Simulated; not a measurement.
## TiSe$_{2}$: reading a single point

```
Se Ti
1.0
     0.00000    4.02945    4.02945
     4.02945    0.00000    4.02945
     4.02945    4.02945    0.00000
Se Ti
4 2
Direct
  0.62500 0.62500 0.62500
  0.12500 0.62500 0.62500
  0.62500 0.62500 0.12500
  0.62500 0.12500 0.62500
  0.00000 0.00000 0.00000
  0.25000 0.25000 0.25000
```

The numbers come from plane-wave PAW DFT: PBE, no spin polarisation, 420 eV, 7×7×7 Γ-centred k points, fermi-dirac occupations (width 0.1 eV). Nothing was relaxed.

**At the Fermi level.** It is a metal, with about 10 states/eV a cell as the mean within 0.25 eV of the Fermi level, mostly Ti d (67 %) and Se p (23 %).
**Charges.** Bader charges in e: Ti +0.91, Se -0.45. In the mean Ti gives up most and Se takes most.
**Formation energy.** 0.67 eV an atom against the elements' usual phases (free molecules for gases, crystals otherwise, with no correction for O₂ or N₂), so at this geometry it isn't bound against them. Relaxing would lower it.
**Stress.** The pressure is -4.6 GPa (compression positive), so with the atoms held at these fractions the cell would first shrink.
**Contacts.** Se–Se at 2.85 Å: least valence density 0.27 e/Å³ and ELF 0.30 there. Se–Ti at 3.34 Å: least valence density 0.09 e/Å³ and ELF 0.11 there. Ti–Ti at 3.49 Å: least valence density 0.12 e/Å³ and ELF 0.62 there. These are pseudo-fields; inside the PAW spheres they differ from the all-electron ones.

Origin: a known structure type with other elements, at an estimated volume, so it need not be a known compound. Caveats: many states at the Fermi level without spin polarisation, so a magnetic state may lie lower.

Run time: the run behind this (6 atoms in its input) took 40 s on one thread (processor not recorded). The program was a development build.
